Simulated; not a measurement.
## Te on Al(111): change of the work function

Wanted: Δφ(θ) for Te/Al(111), starting from the fcc site.

Main program and level: unnamed code; plane-wave DFT, RPBE, built-in PAW.

## Step 1: Set-up

The cell holds 4 atoms: 4 Al. Its edges and angles: a = 2.864 Å, b = 2.864 Å, c = 25.015 Å, α = 90.0°, β = 90.0°, γ = 60.0°. Vacuum lies along c.

## Step 2: The clean slab

The bare slab comes first, as the zero from which every change is counted. The two lowest layers are held at bulk places and the upper ones relax. The dipole correction removes the false field that a one-sided slab makes across the periodic vacuum, so each face gets a flat vacuum level of its own.

input.yaml reads:

```yaml
crystal:
  lattice:
    - [2.8637824638, 0.0, 0.0]
    - [1.4318912319, 2.4801083646, 0.0]
    - [0.0, 0.0, 25.0148057707]
  atoms:
    - { symbol: Al, position: [0.0, 0.0, 0.3597869231] }
    - { symbol: Al, position: [0.3333333333, 0.3333333333, 0.4532623077] }
    - { symbol: Al, position: [0.6666666667, 0.6666666667, 0.5467376923] }
    - { symbol: Al, position: [0.0, 0.0, 0.6402130769] }
kpoints:
  mp_grid: { grid: [12, 12, 1] }
hamiltonian:
  xc: rpbe
scf:
  occupations: { method: fermi_dirac, width: 0.1 }
  convergence: { dr2_threshold: 1.0e-08 }
efield:
  axis: 3
  dipole_correction: true
  ramp_position: 0.97
  ramp_width: 0.06
relax:
  f_tol: 0.02
  max_steps: 60
  constraints: [{ sites: [0, 1] }]
output:
  write_potential: true
  write_density: true
  volumetric_format: npy
```

The run is started by

```sh
$ dft run input.yaml --threads 4 --pin off --max-ram 6144MiB --backend cpu --events-out ev --progress --plain --runs-dir out
```

Numbers of over 12 decimals in the logs are rounded to 6 here.

The program printed:

```text
Engine: dft, aarch64-unknown-linux-gnu
Pseudopotentials: kind: paw
Pseudopotential: Al, paw, valence charge 3, recommended cutoff 420 eV (normal), Al.paw
Functional definition: RPBE
  parameter kappa = 0.804
  parameter beta = 0.066725
  exchange = rpbe_x(kappa = kappa, mu = beta*pi^2/3)
  correlation = pbe_c(beta = beta)
Crystal: 4 atoms, lattice volume = 177.667 Å³
Basis set: ecut = 420 eV, 3467 PW (Γ), exchange–correlation on 40×40×360 points (8 copies of the dense FFT grid, shifted against one another)
Bands: 10, of which v1, the nominal top of the filled ones, is band 6 counted from 1 (5 counted from 0)
Symmetry: 6 space group operations
k-points: 19 of 144 (time reversal used)
Non-local potential: Al, projectors of the file, l = 0: 2, l = 1: 2, l = 2: 1
PAW form: soft (Blöchl's): semilocal exchange-correlation on the pseudo side does not see the compensation charge
PAW frozen core: Al, regenerated for the run's functional, and the local potential with it (the file was generated under x = pbe(κ = 0.804, μ = 0.219515), c = pbe(β = 0.066725))
PAW one-centre angular grid: Al, 110 points (default); XC on 64 Gauss nodes
Initial density: superposition of atomic densities (neutral atoms: chi_scale 0, normalization atom), corrected by the library's trained network
Initial wavefunctions: pseudopotential atomic-orbital guess
Functional: x = rpbe, c = pbe(β = 0.066725)
SCF iter   1: F=—  HF=-2161.117334 eV  |F-HF|=—  |Δ(HF+E_count)|=         —  Δρ=1.72e-3  dr2=3.61e-2  ethr=1.77e-3  p=-0.000 e·Å  D=-1.79e-14 V/Å  ΔV_dip=0.00 eV  dr2_dipole=1.07e-6  V_vac-E_F(+/−)=3.86/3.86 eV  ⟨swp⟩=8.3  Hψ=1728  notcnv=0
efield: sawtooth ramp at fractional position 0.9700 (set: `efield.ramp_position`, or a place that a band, a saddle search or an elastic batch's reference lends), width 0.0600; the density the first Hamiltonian is built on has a dipole p = -0.000 e·Å; the dipole correction subtracts the counter field D = -1.79e-14 V/Å, which shifts the + side's vacuum level by +0.00 eV against the − side's; the planar-averaged density in the ramp window peaks in size at 6.8e-6 e/Å³
preconditioner: auto → LDOS  [metal: Δε(μ)=0.106 eV  Ē_g=6.474 eV  σ=0.100 eV  W_gap=0.25  n_scr=12 (ndim 8)  ℏωp=9.7 eV  f_vac=0.517  D(μ)=1.92/eV (n_scr^D=10)  β→1.0]
SCF iter   2: F=—  HF=-2161.113509 eV  |F-HF|=—  |Δ(HF+E_count)|=   3.82e-3  Δρ=4.40e-4  dr2=4.88e-4  ethr=3.01e-4  p=-0.000 e·Å  D=-2.33e-5 V/Å  ΔV_dip=0.00 eV  dr2_dipole=8.63e-7  V_vac-E_F(+/−)=3.96/3.96 eV  ⟨swp⟩=1.6  Hψ=378  notcnv=0
SCF iter   3: F=—  HF=-2161.113646 eV  |F-HF|=—  |Δ(HF+E_count)|=   1.37e-4  Δρ=1.47e-4  dr2=1.71e-4  ethr=4.07e-6  p=-0.000 e·Å  D=-9.78e-6 V/Å  ΔV_dip=0.00 eV  dr2_dipole=9.59e-10  V_vac-E_F(+/−)=3.97/3.97 eV  ⟨swp⟩=2.6  Hψ=387  notcnv=0
SCF iter   4: F=—  HF=-2161.113641 eV  |F-HF|=—  |Δ(HF+E_count)|=   5.49e-6  Δρ=3.03e-5  dr2=5.44e-6  ethr=1.42e-6  p=-0.000 e·Å  D=-4.61e-6 V/Å  ΔV_dip=0.00 eV  dr2_dipole=1.63e-9  V_vac-E_F(+/−)=3.97/3.97 eV  ⟨swp⟩=2.6  Hψ=308  notcnv=0
SCF iter   5: F=—  HF=-2161.113566 eV  |F-HF|=—  |Δ(HF+E_count)|=   7.49e-5  Δρ=6.95e-6  dr2=1.80e-7  ethr=4.53e-8  p=-0.000 e·Å  D=-1.92e-6 V/Å  ΔV_dip=0.00 eV  dr2_dipole=3.82e-11  V_vac-E_F(+/−)=3.97/3.97 eV  ⟨swp⟩=2.3  Hψ=319  notcnv=0
SCF iter   6: F=—  HF=-2161.113566 eV  |F-HF|=—  |Δ(HF+E_count)|=   2.90e-7  Δρ=1.71e-6  dr2=2.04e-8  ethr=8.33e-11  p=-0.000 e·Å  D=-8.27e-7 V/Å  ΔV_dip=0.00 eV  dr2_dipole=5.05e-13  V_vac-E_F(+/−)=3.97/3.97 eV  ⟨swp⟩=10.1  Hψ=1371  notcnv=0
SCF iter   7: F=-2161.113566 eV  HF=-2161.113566 eV  |F-HF|=1.51e-9  |Δ(HF+E_count)|=   3.52e-8  Δρ=3.71e-7  dr2=1.07e-9  ethr=8.33e-11  p=-0.000 e·Å  D=-1.42e-7 V/Å  ΔV_dip=0.00 eV  dr2_dipole=1.81e-13  V_vac-E_F(+/−)=3.97/3.97 eV  ⟨swp⟩=8.9  Hψ=1195  notcnv=0
SCF 1 converged in 7 iterations: F = -2161.113566 eV  dr2 = 1.07e-9
  greatest PAW one-centre occupation: 0.456 electrons in one spin orbital (limit 2), on the Al atom at site 0 (counted from 0), in its partial waves of l = 0
relax step   1: F+E_penalty+E_count = -2161.11356617 eV  Δ(F+E_penalty+E_count) = +0.000e0 eV  max|allowed force component| = 1.288e-1 eV/Å  Δτ_max = 0.0000 Å  (7 SCF iters, accepted)
Initial density: handed on by an earlier stage of this run
Initial wavefunctions: those handed on with the density
iter 1 solved again at ethr=9.11e-5 eV; its pass at ethr=3.10e-3 eV (dr2=1.09e-2 eV) is discarded
SCF iter   1: F=—  HF=-2161.115882 eV  |F-HF|=—  |Δ(HF+E_count)|=         —  Δρ=6.89e-4  dr2=1.08e-2  ethr=9.11e-5  p=-0.000 e·Å  D=-1.42e-7 V/Å  ΔV_dip=0.00 eV  dr2_dipole=1.94e-3  V_vac-E_F(+/−)=3.97/3.97 eV  ⟨swp⟩=1.2  Hψ=903  notcnv=0
efield: sawtooth ramp at fractional position 0.9700 (set: `efield.ramp_position`, or a place that a band, a saddle search or an elastic batch's reference lends), width 0.0600; the density the first Hamiltonian is built on has a dipole p = -0.000 e·Å; the dipole correction subtracts the counter field D = -1.42e-7 V/Å, which shifts the + side's vacuum level by +0.00 eV against the − side's; the planar-averaged density in the ramp window peaks in size at 1.5e-7 e/Å³
preconditioner: auto → LDOS  [metal: Δε(μ)=0.107 eV  Ē_g=6.449 eV  σ=0.100 eV  W_gap=0.25  n_scr=12 (ndim 8)  ℏωp=9.7 eV  f_vac=0.517  D(μ)=1.94/eV (n_scr^D=10)  β→1.0]
SCF iter   2: F=—  HF=-2161.114862 eV  |F-HF|=—  |Δ(HF+E_count)|=   1.02e-3  Δρ=4.01e-4  dr2=8.16e-4  ethr=9.01e-5  p=-0.000 e·Å  D=-5.36e-5 V/Å  ΔV_dip=0.00 eV  dr2_dipole=1.86e-5  V_vac-E_F(+/−)=3.97/3.97 eV  ⟨swp⟩=2.6  Hψ=288  notcnv=0
SCF iter   3: F=—  HF=-2161.114797 eV  |F-HF|=—  |Δ(HF+E_count)|=   6.48e-5  Δρ=8.36e-5  dr2=1.22e-4  ethr=6.80e-6  p=0.000 e·Å  D=2.93e-4 V/Å  ΔV_dip=-0.01 eV  dr2_dipole=1.75e-5  V_vac-E_F(+/−)=3.96/3.97 eV  ⟨swp⟩=2.3  Hψ=341  notcnv=0
SCF iter   4: F=—  HF=-2161.114783 eV  |F-HF|=—  |Δ(HF+E_count)|=   1.45e-5  Δρ=1.96e-5  dr2=8.51e-6  ethr=1.02e-6  p=0.000 e·Å  D=3.31e-4 V/Å  ΔV_dip=-0.01 eV  dr2_dipole=1.26e-6  V_vac-E_F(+/−)=3.96/3.97 eV  ⟨swp⟩=1.8  Hψ=278  notcnv=0
SCF iter   5: F=—  HF=-2161.114738 eV  |F-HF|=—  |Δ(HF+E_count)|=   4.47e-5  Δρ=3.83e-6  dr2=7.27e-8  ethr=7.09e-8  p=0.000 e·Å  D=3.36e-4 V/Å  ΔV_dip=-0.01 eV  dr2_dipole=3.95e-9  V_vac-E_F(+/−)=3.96/3.97 eV  ⟨swp⟩=2.0  Hψ=269  notcnv=0
SCF iter   6: F=-2161.114738 eV  HF=-2161.114738 eV  |F-HF|=8.73e-9  |Δ(HF+E_count)|=   8.79e-8  Δρ=7.67e-7  dr2=2.32e-9  ethr=8.33e-11  p=0.000 e·Å  D=3.41e-4 V/Å  ΔV_dip=-0.01 eV  dr2_dipole=1.14e-10  V_vac-E_F(+/−)=3.96/3.97 eV  ⟨swp⟩=10.2  Hψ=1378  notcnv=0
SCF 2 converged in 6 iterations: F = -2161.114738 eV  dr2 = 2.32e-9
  greatest PAW one-centre occupation: 0.456 electrons in one spin orbital (limit 2), on the Al atom at site 3 (counted from 0), in its partial waves of l = 0
relax step   2: F+E_penalty+E_count = -2161.11473810 eV  Δ(F+E_penalty+E_count) = -1.172e-3 eV  max|allowed force component| = 5.958e-2 eV/Å  Δτ_max = 0.0311 Å  (6 SCF iters, accepted)
SCF iter   1: F=—  HF=-2161.115232 eV  |F-HF|=—  |Δ(HF+E_count)|=         —  Δρ=2.18e-4  dr2=1.05e-3  ethr=8.73e-5  p=0.000 e·Å  D=3.41e-4 V/Å  ΔV_dip=-0.01 eV  dr2_dipole=1.79e-4  V_vac-E_F(+/−)=3.96/3.97 eV  ⟨swp⟩=3.0  Hψ=664  notcnv=0
efield: sawtooth ramp at fractional position 0.9700 (set: `efield.ramp_position`, or a place that a band, a saddle search or an elastic batch's reference lends), width 0.0600; the density the first Hamiltonian is built on has a dipole p = 0.000 e·Å; the dipole correction subtracts the counter field D = 3.41e-4 V/Å, which shifts the + side's vacuum level by -0.01 eV against the − side's; the planar-averaged density in the ramp window peaks in size at 1.4e-7 e/Å³
preconditioner: auto → LDOS  [metal: Δε(μ)=0.112 eV  Ē_g=6.450 eV  σ=0.100 eV  W_gap=0.26  n_scr=12 (ndim 8)  ℏωp=9.7 eV  f_vac=0.517  D(μ)=1.89/eV (n_scr^D=10)  β→1.0]
SCF iter   2: F=—  HF=-2161.115124 eV  |F-HF|=—  |Δ(HF+E_count)|=   1.08e-4  Δρ=1.31e-4  dr2=8.71e-5  ethr=8.73e-6  p=0.000 e·Å  D=3.59e-4 V/Å  ΔV_dip=-0.01 eV  dr2_dipole=4.89e-7  V_vac-E_F(+/−)=3.96/3.97 eV  ⟨swp⟩=1.8  Hψ=377  notcnv=0
SCF iter   3: F=—  HF=-2161.115065 eV  |F-HF|=—  |Δ(HF+E_count)|=   5.85e-5  Δρ=2.13e-5  dr2=8.88e-6  ethr=7.26e-7  p=0.000 e·Å  D=2.60e-4 V/Å  ΔV_dip=-0.01 eV  dr2_dipole=1.84e-6  V_vac-E_F(+/−)=3.97/3.97 eV  ⟨swp⟩=2.5  Hψ=342  notcnv=0
SCF iter   4: F=—  HF=-2161.115063 eV  |F-HF|=—  |Δ(HF+E_count)|=   1.64e-6  Δρ=4.67e-6  dr2=4.62e-7  ethr=7.40e-8  p=0.000 e·Å  D=2.36e-4 V/Å  ΔV_dip=-0.01 eV  dr2_dipole=8.96e-8  V_vac-E_F(+/−)=3.97/3.97 eV  ⟨swp⟩=1.7  Hψ=261  notcnv=0
SCF iter   5: F=-2161.115064 eV  HF=-2161.115064 eV  |F-HF|=1.27e-8  |Δ(HF+E_count)|=   3.74e-8  Δρ=1.01e-6  dr2=2.08e-9  ethr=8.33e-11  p=0.000 e·Å  D=2.31e-4 V/Å  ΔV_dip=-0.01 eV  dr2_dipole=9.78e-11  V_vac-E_F(+/−)=3.97/3.97 eV  ⟨swp⟩=8.4  Hψ=1423  notcnv=0
SCF 3 converged in 5 iterations: F = -2161.115064 eV  dr2 = 2.08e-9
relax step   3: F+E_penalty+E_count = -2161.11506352 eV  Δ(F+E_penalty+E_count) = -3.254e-4 eV  max|allowed force component| = 8.344e-4 eV/Å  Δτ_max = 0.0093 Å  (5 SCF iters, accepted)
NSCF: frozen V_eff on 19 k-points
the band table was solved once a step of the walk had ended and its energy, with any forces and stress, was formed, with the checks that follow a solve (2053 applications of the Hamiltonian). They found nothing against the state; the energy, forces and stress were not computed again (output.eigenvalues in the input reference)
WARN: The input density's exchange-correlation potential varies sharply where the density is thin. Do not read a vacuum level from v_tot or v_xc, or from such a field of the output density. On a cell that repeats whose density bears no net charge and no dipole along the vacuum's axis use v_es (v_loc + v_h of the components); under efield.dipole_correction with no amplitude use v_es + v_field, which holds any external [...]
SCF converged after 5 iterations
Free energy (F): -2161.115064 eV
Harris-Foulkes:  -2161.115064 eV  (|F-HF|=1.27e-8)
Internal energy: -2161.052705 eV  (E = F + TS)
E sigma→0 (E₀):  -2161.083884 eV
Entropy (-TS):   -0.062358 eV (-15.590 meV/atom)
Fermi energy:    0.550018 eV
Dipole field:    D = 0.000217 V/Å  (p = 0.000213 e·Å, saw-weighted, corrected)
Work function:   Φ+ = 3.9658 eV   Φ− = 3.9713 eV
Levels:          The Fermi level and band energies are counted from a zero that moves with the ramp; work functions are not
--- Per-component energies (eV) ---
  E_band       = -43.297805
  E_kinetic    = 87.157839
  E_local      = -2982.874268  (includes V_loc(G=0)·N_el)
  E_nonlocal   = 40.169008
  E_hartree    = 1469.040811
  E_xc         = -157.134852
  E_vxc        = -112.293217  (∫ρ·V_xc dr)
  E_paw        = -1880.162865  (= ΣΔE_a)
  E_vpaw       = -13.539286  (= ΣTr[D̂ρ^β])
  E_aug_tail   = -0.000006  (compensation charges beyond the density's cutoff)
  E_efield     = 0.000000  (sawtooth field / dipole correction)
  E_vefield    = 0.000012  (∫n·V_field dr)
  E_ewald      = 1262.820673
  E_core_change = -0.069045  (= ΣΔE_core)
  E_smearing   = -0.062358  (= −TS)
  E_closure    = -0.000000  (closes the sum)
  Σ components = -2161.115064   (vs F -2161.115064, Δ=0.00e0)
--- Forces (eV/Å), atoms counted from 1 ---
  atom   1  Al     0.00000000     0.00000000    -0.06534921
  atom   2  Al     0.00000000     0.00000000     0.06493933
  atom   3  Al    -0.00000000    -0.00000000    -0.00041313
  atom   4  Al    -0.00000000    -0.00000000     0.00083440
  max |Σ_I F_I| component: 1.14e-5 eV/Å
--- Band table (eV; the first three rows and the last of 19) ---
  k-point 0: bands = ["-10.1920", "-9.1335", "-7.5318", "-5.3025", "-2.8505", "0.0533", "2.6128", "3.9582", "4.4131", "5.4041"]
  k-point 1: bands = ["-10.0253", "-8.9677", "-7.3672", "-5.1382", "-2.6937", "0.2091", "2.7683", "4.1222", "4.5786", "5.5663"]
  k-point 2: bands = ["-9.5264", "-8.4714", "-6.8746", "-4.6474", "-2.2241", "0.6703", "3.2148", "4.5963", "5.0570", "5.7627"]
  k-point 18: bands = ["-2.4813", "-2.3917", "-2.3883", "-1.5176", "-1.4970", "-1.3615", "-0.0801", "-0.0779", "0.9655", "2.4590"]
--- Relaxed structure (3 steps of the walk, 3 accepted, 0 SCFs on fresh bases) ---
  F+E_penalty+E_count = -2161.11506352 eV   max|allowed force component| = 8.344e-4 eV/Å
  atoms:
    - { symbol: Al, position: [0.0, 0.0, 0.3597869231] }
    - { symbol: Al, position: [0.333333, 0.333333, 0.453262] }
    - { symbol: Al, position: [0.666667, 0.666667, 0.545867] }
    - { symbol: Al, position: [0, 0, 0.640320] }
```

It took 2.3 s on 4 threads of Arm Neoverse V2, shared host; peak memory 0.45 GiB; 8.4 s of CPU time.

Relaxation path:

| step | energy less that of the first step (eV) | largest force component (eV/Å) |
| --- | --- | --- |
| 1 | 0.0000 | 0.1288 |
| 2 | -0.0012 | 0.0596 |
| 3 | -0.0015 | 0.0008 |

Forces are held to the 6 operations that the run works with; a distortion that breaks them can't arise in this run.

The atoms that moved most (Å):

```csv
atom,dx,dy,dz,length
Al3,0.000,0.000,-0.022,0.022
```

Final coordinates:

```cif
data_structure
_symmetry_space_group_name_H-M 'P 1'
_symmetry_Int_Tables_number 1
_cell_length_a 2.8638
_cell_length_b 2.8638
_cell_length_c 25.0148
_cell_angle_alpha 90.000
_cell_angle_beta 90.000
_cell_angle_gamma 60.000
_cell_volume 177.67
loop_
_atom_site_label
_atom_site_type_symbol
_atom_site_fract_x
_atom_site_fract_y
_atom_site_fract_z
_atom_site_occupancy
Al1 Al 0.00000 0.00000 0.35979 1
Al2 Al 0.33333 0.33333 0.45326 1
Al3 Al 0.66667 0.66667 0.54587 1
Al4 Al 0.00000 0.00000 0.64032 1
```

Numbers from this step:

```yaml
energy_at_zero_smearing: -2161.0839 eV
work_function_upper_face: 3.966 eV
dipole_along_the_normal: 2.13e-4 e·Å
```

Running mean over 2.338 Å of the planar mean; the ramp of the sawtooth is left out. Electron's electrostatic potential energy less the Fermi level against z:

```
z (Å)  electron's electrostatic potential energy less the Fermi level (eV)
    4                                                                 3.97
    5                                                                 3.96
    6                                                                 3.87
    7                                                                 2.86
    8                                                                -1.41
    9                                                                -4.44
   10                                                                -4.62
   11                                                                -4.65
   12                                                                -4.71
   13                                                                -4.71
   14                                                                -4.60
   15                                                                -4.52
   16                                                                -4.44
   17                                                                -1.49
   18                                                                 2.80
   19                                                                 3.86
   20                                                                 3.96
   21                                                                 3.96
```

The relaxation took 3 steps and lowered the energy by 0.0015 eV; the largest force on the free atoms ends at 8.3e-4 eV/Å.

The work function of the upper face is 3.97 eV.

[end of part 1 of 5]

[Logs are printed without paths, hosts, clocks, repeated set-up lines and the standing remarks that a program may print on its own settings, such as how far it seeks lower states.]

[Hosts, paths, dates, database ids (printed as entryN), source tags and the programs' standing remarks are cut or masked in the printed files.]

[Maps of the electrostatic potential energy from the program leave out the sawtooth potential of an applied field or a dipole correction, so their vacuum need not be flat; planar profiles and work functions include it.]
